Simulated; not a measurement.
All numbers below come from an electronic-structure code, DFT PBE, scalar-relativistic, plane waves, PAW. All cells share a 420 eV cutoff and Γ-centred k meshes spaced at most about 0.3 Å⁻¹ (2π included). No spin polarisation.

These are static total energies at zero pressure.

Problem. Which of these relaxed structures of Lu₃AlN₄ is the lowest in energy?
A.

```cif
data_structure
_symmetry_space_group_name_H-M 'Pmm2'
_symmetry_Int_Tables_number 25
_cell_length_a 3.2451
_cell_length_b 6.4760
_cell_length_c 4.7826
_cell_angle_alpha 90.000
_cell_angle_beta 90.000
_cell_angle_gamma 90.000
_cell_volume 100.51
loop_
_atom_site_label
_atom_site_type_symbol
_atom_site_symmetry_multiplicity
_atom_site_Wyckoff_symbol
_atom_site_fract_x
_atom_site_fract_y
_atom_site_fract_z
_atom_site_occupancy
Lu1 Lu 1 b 0.00000 0.50000 0.74257 1
Lu2 Lu 2 h 0.50000 0.24257 0.24131 1
Al1 Al 1 a 0.00000 0.00000 0.70750 1
N1 N 1 a 0.00000 0.00000 0.29936 1
N2 N 1 b 0.00000 0.50000 0.25500 1
N3 N 2 h 0.50000 0.22874 0.75648 1
```

B.

```cif
data_structure
_symmetry_space_group_name_H-M 'I4/mmm'
_symmetry_Int_Tables_number 139
_cell_length_a 4.6846
_cell_length_b 4.6846
_cell_length_c 9.1282
_cell_angle_alpha 90.000
_cell_angle_beta 90.000
_cell_angle_gamma 90.000
_cell_volume 200.32
loop_
_atom_site_label
_atom_site_type_symbol
_atom_site_symmetry_multiplicity
_atom_site_Wyckoff_symbol
_atom_site_fract_x
_atom_site_fract_y
_atom_site_fract_z
_atom_site_occupancy
Lu1 Lu 2 b 0.50000 0.50000 0.00000 1
Lu2 Lu 4 d 0.50000 0.00000 0.25000 1
Al1 Al 2 a 0.00000 0.00000 0.00000 1
N1 N 4 c 0.50000 0.00000 0.00000 1
N2 N 4 e 0.50000 0.50000 0.26682 1
```

C.

```cif
data_structure
_symmetry_space_group_name_H-M 'R-3m:H'
_symmetry_Int_Tables_number 166
_cell_length_a 3.2737
_cell_length_b 3.2737
_cell_length_c 31.7418
_cell_angle_alpha 90.000
_cell_angle_beta 90.000
_cell_angle_gamma 120.000
_cell_volume 294.61
loop_
_atom_site_label
_atom_site_type_symbol
_atom_site_symmetry_multiplicity
_atom_site_Wyckoff_symbol
_atom_site_fract_x
_atom_site_fract_y
_atom_site_fract_z
_atom_site_occupancy
Lu1 Lu 3 b 0.33333 0.66667 0.16667 1
Lu2 Lu 6 c 0.66667 0.33333 0.07882 1
Al1 Al 3 a 0.00000 0.00000 0.00000 1
N1 N 6 c 0.66667 0.33333 0.21052 1
N2 N 6 c 0.33333 0.66667 0.03535 1
```

Solution. C. The next of these, A, lies 36 meV/atom higher. Forms: C R-3m; A Pmm2; B I4/mmm. Counting N atoms around Al and Lu (those within 1.25 times the shortest such distance or 1.15 times the sum of covalent radii; a plus sign parts nearer from farther groups): C has Lu 6, Al 6; A has Lu 6, Al 1+4; B has Lu 6, Al 2+4. All come from invented guesses.

Cells relaxed within their symmetry can be saddle points. Some types were kept out of the candidates beforehand, so the set may lack a known form.
